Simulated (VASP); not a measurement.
# InGaAs2 (R3m) in VASP: further runs

One crystal, InGaAs2, is run at these levels: r2SCAN, PBE; tasks: single point.

Everything below comes from runs of VASP 6.6.1. Logs are shortened: lines on timing, memory, paths and dates and some standing lists are left out, and cuts for length are marked.

## (1) The cell of the first run

It takes space group R3m (No. 160, trigonal). The conventional cell has a = 4.309 Å, b = 4.309 Å, c = 20.455 Å, α = 90.00°, β = 90.00°, γ = 120.00°. Around Ga (site symmetry 3m) lie 4 As at 2.48 to 2.60 Å. Around In (site symmetry 3m) lie 4 As at 2.65 to 2.67 Å. Around As (site symmetry 3m) lie 3 Ga at 2.60 Å and 1 In at 2.67 Å. As (site symmetry 3m) is surrounded by 1 Ga at 2.48 Å and 3 In at 2.65 Å.

The cell was built by a generator and needn't be a form met in nature.

## (2) Single point, r2SCAN (biaxial_xy strain +3.4%)

Contents of POSCAR:

```
InGaAs2
1.0
    2.1542855493      1.2437773417      6.8182496339
   -2.1542855493      1.2437773417      6.8182496339
    0.0000000000     -2.4875546837      6.8182496338
Ga In As
1 1 2
Direct
    1.0001569942      0.0001569942      0.0001569942
    0.5007578252      0.5007578252      0.5007578252
    0.3699911007      0.3699911007      0.3699911007
    0.8790940799      0.8790940799      0.8790940799
```

Contents of INCAR.step1:

```
SYSTEM = InGaAs2
ALGO = Normal ; EDIFF = 1E-4
ENCUT = 520 ; GGA = PE
ISMEAR = -1 ; LASPH = .TRUE.
LCHARG = .FALSE. ; LREAL = .FALSE.
LWAVE = .TRUE. ; NBANDS = 26
NELM = 100 ; PREC = Accurate
SIGMA = 0.02
```

Contents of INCAR.step2:

```
SYSTEM = InGaAs2
ALGO = Normal ; EDIFF = 1E-7
ENCUT = 520 ; ISIF = 2
ISMEAR = -1 ; ISTART = 1
LASPH = .TRUE. ; LCHARG = .FALSE.
LMIXTAU = .TRUE. ; LREAL = .FALSE.
LWAVE = .FALSE. ; METAGGA = R2SCAN
NBANDS = 26 ; NELM = 100
PREC = Accurate ; SIGMA = 0.02
```

Contents of KPOINTS:

```
k-points
0
G
  8 8 8
  0 0 0
```

Potentials or basis: VASP PAW PBE potentials, release 64 (Ga_d, In_d, As).

Command:

```sh
$ cat potpaw_PBE.64/Ga_d/POTCAR potpaw_PBE.64/In_d/POTCAR potpaw_PBE.64/As/POTCAR > POTCAR
$ cp INCAR.step1 INCAR
$ mpirun -np 1 vasp_std > vasp.out
$ cp INCAR.step2 INCAR
$ mpirun -np 1 vasp_std > vasp.out
```

OUTCAR:

```text
SYSTEM = InGaAs2
   EDIFF = 1E-7
   ENCUT = 520
   ISIF = 2
   ISMEAR = -1
   ISTART = 1
   LASPH = .TRUE.
   LREAL = .FALSE.
   METAGGA = R2SCAN
   NELM = 100
   PREC = Accurate

 ion  position               nearest neighbor table
   1  0.000  0.000  0.000-   4 2.48   3 2.60   3 2.60   3 2.60
   2  0.501  0.501  0.501-   4 2.65   4 2.65   4 2.65   3 2.67
   3  0.370  0.370  0.370-   1 2.60   1 2.60   1 2.60   2 2.67
   4  0.879  0.879  0.879-   1 2.48   2 2.65   2 2.65   2 2.65

  LATTYP: Found a trigonal (rhomboedric) cell.
 ALAT       =     7.2578548052
 COS(alpha) =     0.8237942889

  Lattice vectors:

 A1 = (   2.1542855493,   1.2437773417,   6.8182496339)
 A2 = (  -2.1542855493,   1.2437773417,   6.8182496339)
 A3 = (   0.0000000000,  -2.4875546837,   6.8182496338)

Analysis of symmetry for initial positions (statically):
=====================================================================
 Subroutine PRICEL returns:
 Original cell was already a primitive cell.

 Routine SETGRP: Setting up the symmetry group for a
 trigonal (rhombohedral) supercell.

 Subroutine GETGRP returns: Found  6 space group operations
 (whereof  6 operations were pure point group operations)
 out of a pool of 12 trial point group operations.

The static configuration has the point symmetry C_3v.

Analysis of symmetry for dynamics (positions and initial velocities):
=====================================================================
 Subroutine PRICEL returns:
 Original cell was already a primitive cell.

 Routine SETGRP: Setting up the symmetry group for a
 trigonal (rhombohedral) supercell.

 Subroutine GETGRP returns: Found  6 space group operations
 (whereof  6 operations were pure point group operations)
 out of a pool of 12 trial point group operations.

The dynamic configuration has the point symmetry C_3v.

 Subroutine INISYM returns: Found  6 space group operations
 (whereof  6 operations are pure point group operations),
 and found     1 'primitive' translations

----------------------------------------------------------------------------------------

                                     Primitive cell

  volume of cell :     109.6150

  direct lattice vectors                    reciprocal lattice vectors
     2.154285549  1.243777342  6.818249634     0.232095508  0.134000404  0.048888403
    -2.154285549  1.243777342  6.818249634    -0.232095508  0.134000404  0.048888403
     0.000000000 -2.487554684  6.818249634     0.000000000 -0.268000809  0.048888403

  length of vectors
     7.257854805  7.257854805  7.257854805     0.272423401  0.272423401  0.272423401

  position of ions in fractional coordinates (direct lattice)
     0.000156994  0.000156994  0.000156994
     0.500757825  0.500757825  0.500757825
     0.369991101  0.369991101  0.369991101
     0.879094080  0.879094080  0.879094080

  ion indices of the primitive-cell ions
   primitive index   ion index
                 1           1
                 2           2
                 3           3
                 4           4

----------------------------------------------------------------------------------------

 KPOINTS: k-points

Automatic generation of k-mesh.
 Grid dimensions read from file:
 generate k-points for:    8    8    8

 Generating k-lattice:

  Cartesian coordinates                     Fractional coordinates (reciprocal lattice)
     0.029011939  0.016750051  0.006111050     0.125000000 -0.000000000 -0.000000000
    -0.029011939  0.016750051  0.006111050    -0.000000000  0.125000000 -0.000000000
     0.000000000 -0.033500101  0.006111050     0.000000000  0.000000000  0.125000000

  Length of vectors
     0.034052925  0.034052925  0.034052925

  Shift w.r.t. Gamma in fractional coordinates (k-lattice)
     0.000000000  0.000000000  0.000000000

 Subroutine IBZKPT returns following result:
 ===========================================

 Found     65 irreducible k-points:

 Following reciprocal coordinates:
            Coordinates               Weight
  0.000000  0.000000  0.000000      1.000000
  0.125000 -0.000000  0.000000      6.000000
  0.250000 -0.000000  0.000000      6.000000
  0.375000  0.000000  0.000000      6.000000
  0.500000 -0.000000  0.000000      3.000000
  0.125000  0.125000  0.000000      6.000000
[... 16 lines left out ...]
  0.250000  0.125000  0.125000      6.000000
  0.375000  0.125000  0.125000      6.000000
 [... further k-points ...]
   k-points           NKPTS =     65   k-points in BZ     NKDIM =     65   number of bands    NBANDS=     26
   number of dos      NEDOS =    301   number of ions     NIONS =      4
   total plane-waves  NPLWV = 157464
   dimension x,y,z NGX =    54 NGY =   54 NGZ =   54
   dimension x,y,z NGXF=   108 NGYF=  108 NGZF=  108
   ions per type =               1   1   2
   NGX,Y,Z   is equivalent  to a cutoff of  12.37, 12.37, 12.37 a.u.
   NGXF,Y,Z  is equivalent  to a cutoff of  24.74, 24.74, 24.74 a.u.
 SYSTEM =  InGaAs2
   PREC   = accura    normal or accurate (medium, high low for compatibility)
   ISTART =      1    job   : 0-new  1-cont  2-samecut
   ICHARG =      0    charge: 1-file 2-atom 10-const
   ISPIN  =      1    spin polarized calculation?
   LNONCOLLINEAR =      F non collinear calculations
   LSORBIT =      F    spin-orbit coupling
   LASPH  =      T    aspherical Exc in radial PAW
   ENCUT  =  520.0 eV  38.22 Ry    6.18 a.u.  13.49 13.49 13.49*2*pi/ulx,y,z
   NELM   =    100;   NELMIN=  2; NELMDL=  0     # of ELM steps
   EDIFF  = 0.1E-06   stopping-criterion for ELM
   LREAL  =      F    real-space projection
   EDIFFG = 0.1E-05   stopping-criterion for IOM
   NSW    =      0    number of steps for IOM
   IBRION =     -1    ionic relax: 0-MD 1-quasi-New 2-CG
   NFREE  =      0    steps in history (QN), initial steepest desc. (CG)
   ISIF   =      2    stress and relaxation
   ISYM   =      2    0-nonsym 1-usesym 2-fastsym
   POTIM  = 0.5000    time-step for ionic-motion
   TEBEG  =    0.0;   TEEND  =   0.0 temperature during run
   PSTRESS=    0.0 pullay stress
   NELECT =      36.0000    total number of electrons
   NUPDOWN=      -1.0000    fix difference up-down
   EMIN   =  10.00;   EMAX   =-10.00  energy-range for DOS
   EFERMI =   0.00;   METHOD = LEGACY
   ISMEAR =    -1;   SIGMA  =   0.02  broadening in eV -4-tet -1-fermi 0-gaus
   EFERMI_NEDOS =   21; number of points for ismear=-14 and -15
   IALGO  =     38    algorithm
   IMIX   =      4    mixing-type and parameters
     AMIX     =   0.40;   BMIX     =  1.00
     AMIX_MAG =   1.60;   BMIX_MAG =  1.00
  volume/ion in A,a.u.               =      27.40       184.93
  Fermi-wavevector in a.u.,A,eV,Ry     =   1.129498  2.134443 17.357861  1.275767
  Thomas-Fermi vector in A             =   2.266192
   LORBIT       =      0    0 simple, 1 ext, 2 COOP (PROOUT), +10 PAW based schemes
   METAGGA = R2SCAN    functional components
   LHFCALC =     F    Hartree Fock is set to
   AEXX    =    0.0000 exact exchange contribution
   IVDW    =     0    specifies the selected vdW correction
   LEPSILON=     F    determine dielectric tensor
   LRPA    =     F    only Hartree local field effects (RPA)
 non-spin polarized calculation
  energy-cutoff  :      520.00
  volume of cell :      109.62
 maximum number of plane-waves:      2962
 NGX is ok and might be reduce to    54
   NGX = 27   NGY = 27   NGZ = 27

 number of electron      36.0000006 magnetization

 Free energy of the ion-electron system (eV)
  ---------------------------------------------------
  ext. energy  EPLUGINS =         0.00000000
  ---------------------------------------------------
  free energy    TOTEN  =       -64.87496866 eV

  energy without entropy =      -64.87493752  energy(sigma->0) =      -64.87495309

 E-fermi :   3.2704     XC(G=0):  -9.5316

 val. band max:        3.1906822331   @ k =   0.0000   0.0000   0.0000
 cond. band min:       3.3330683886   @ k =   0.0000   0.0000   0.0000
 fundamental gap:      0.1423861555
 Fermi energy:         3.2704268948

 k-point     1 :       0.0000    0.0000    0.0000
  band No.  band energies     occupation
      1     -12.0050      2.00000
      2     -11.9509      2.00000
      3     -11.9509      2.00000
      4     -11.9049      2.00000
      5     -11.9049      2.00000
      6     -11.5394      2.00000
[... 18 lines left out ...]
     25       8.1136      0.00000
     26      10.6711      0.00000

 k-point     2 :       0.1250   -0.0000    0.0000
  band No.  band energies     occupation
      1     -12.0040      2.00000
      2     -11.9550      2.00000
      3     -11.9485      2.00000
      4     -11.9058      2.00000
      5     -11.9047      2.00000
      6     -11.5432      2.00000
[... 18 lines left out ...]
     25       8.5574      0.00000
     26      10.9471      0.00000

 k-point     3 :       0.2500   -0.0000    0.0000
  band No.  band energies     occupation
      1     -12.0021      2.00000
      2     -11.9643      2.00000
      3     -11.9430      2.00000
      4     -11.9080      2.00000
      5     -11.9039      2.00000
      6     -11.5633      2.00000
[... 18 lines left out ...]
     25       9.6087      0.00000
     26      10.4137      0.00000

 k-point     4 :       0.3750    0.0000    0.0000
  band No.  band energies     occupation
      1     -12.0011      2.00000
      2     -11.9729      2.00000
      3     -11.9379      2.00000
      4     -11.9100      2.00000
      5     -11.9027      2.00000
      6     -11.5890      2.00000
[... 18 lines left out ...]
     25      10.4265      0.00000
     26      10.5008      0.00000

 k-point     5 :       0.5000   -0.0000    0.0000
  band No.  band energies     occupation
      1     -12.0011      2.00000
      2     -11.9761      2.00000
      3     -11.9360      2.00000
      4     -11.9108      2.00000
      5     -11.9020      2.00000
      6     -11.5999      2.00000
[... 18 lines left out ...]
     25      10.0573      0.00000
     26      10.3360      0.00000

 k-point     6 :       0.1250    0.1250    0.0000
  band No.  band energies     occupation
      1     -12.0040      2.00000
      2     -11.9549      2.00000
      3     -11.9486      2.00000
      4     -11.9058      2.00000
      5     -11.9047      2.00000
      6     -11.5434      2.00000
[... 427 lines left out ...]
 k-point    21 :       0.5000    0.5000    0.0000
  band No.  band energies     occupation
      1     -12.0037      2.00000
      2     -11.9769      2.00000
      3     -11.9365      2.00000
      4     -11.9113      2.00000
      5     -11.9023      2.00000
      6     -11.5968      2.00000
[... 18 lines left out ...]
     25      12.5095      0.00000
     26      12.7900      0.00000

 k-point    22 :       0.1250    0.1250    0.1250
  band No.  band energies     occupation
      1     -12.0046      2.00000
      2     -11.9509      2.00000
      3     -11.9509      2.00000
      4     -11.9048      2.00000
      5     -11.9048      2.00000
      6     -11.5405      2.00000
[... 18 lines left out ...]
     25       8.1394      0.00000
     26      10.6711      0.00000

 k-point    23 :       0.2500    0.1250    0.1250
  band No.  band energies     occupation
      1     -12.0035      2.00000
      2     -11.9550      2.00000
      3     -11.9484      2.00000
      4     -11.9058      2.00000
      5     -11.9046      2.00000
      6     -11.5452      2.00000
[... 18 lines left out ...]
     25       8.5308      0.00000
     26      10.6125      0.00000

 k-point    24 :       0.3750    0.1250    0.1250
  band No.  band energies     occupation
      1     -12.0017      2.00000
      2     -11.9645      2.00000
      3     -11.9429      2.00000
      4     -11.9080      2.00000
      5     -11.9038      2.00000
      6     -11.5652      2.00000
[... 18 lines left out ...]
     25       9.4959      0.00000
     26       9.8166      0.00000

 [... further k-points ...]
[... 5 lines left out ...]
  --------------------------------------------------------------------------------------
  -------------------------------------------------------------------------------------
  Total       -3.0117435     -3.0117435     -1.2122450      0.0000000     -0.0000000     -0.0000000
  in kB      -44.0208583    -44.0208583    -17.7186619      0.0000000     -0.0000000     -0.0000000
  external PRESSURE =     -35.2534595 kB  Pullay stress =       0.0000000 kB

 VOLUME and BASIS-vectors are now :
 -----------------------------------------------------------------------------
  energy-cutoff  :      520.00
  volume of cell :      109.62
      direct lattice vectors                 reciprocal lattice vectors
     2.154285549  1.243777342  6.818249634     0.232095508  0.134000404  0.048888403
    -2.154285549  1.243777342  6.818249634    -0.232095508  0.134000404  0.048888403
     0.000000000 -2.487554684  6.818249634     0.000000000 -0.268000809  0.048888403

 POSITION                                       TOTAL-FORCE (eV/Angst)
 -----------------------------------------------------------------------------------
      0.00000     -0.00000      0.00321         0.000000      0.000000     -0.008256
      0.00000     -0.00000     10.24288         0.000000      0.000000     -0.004509
      0.00000     -0.00000      7.56808         0.000000     -0.000000      0.007350
      0.00000     -0.00000     17.98165         0.000000     -0.000000      0.005415
 -----------------------------------------------------------------------------------
    total drift:                                0.000000      0.000000      0.003480

  FREE ENERGIE OF THE ION-ELECTRON SYSTEM (eV)
  ---------------------------------------------------
  free  energy   TOTEN  =       -64.8749686601 eV

  energy  without entropy=      -64.8749375213  energy(sigma->0) =      -64.87495309
```

Run time: 19 min. Hardware: 1 thread of Intel Xeon Platinum 8488C (Sapphire Rapids), shared host; peak memory 0.56 GiB.

Results:

- Free energy: -64.8750 eV
- Pressure: -3.5 GPa
- Largest force: 0.008 eV/Å
- Band gap on the k mesh: 0.14 eV, direct

Forces on the atoms (eV/Å):
```
Ga   0.000  0.000 -0.008
In   0.000  0.000 -0.005
As   0.000  0.000  0.007
As   0.000  0.000  0.005
```

Stress tensor (GPa, compression positive):
```
-4.40  0.00  0.00
 0.00 -4.40  0.00
 0.00  0.00 -1.77
```

Caveat: the PAW data sets were made with another functional, which shifts forces and pressure a little; spin-orbit coupling is left out, which moves the levels of the heavy elements. A k mesh can miss the band edges.

(Continued in part 2 of 2.)
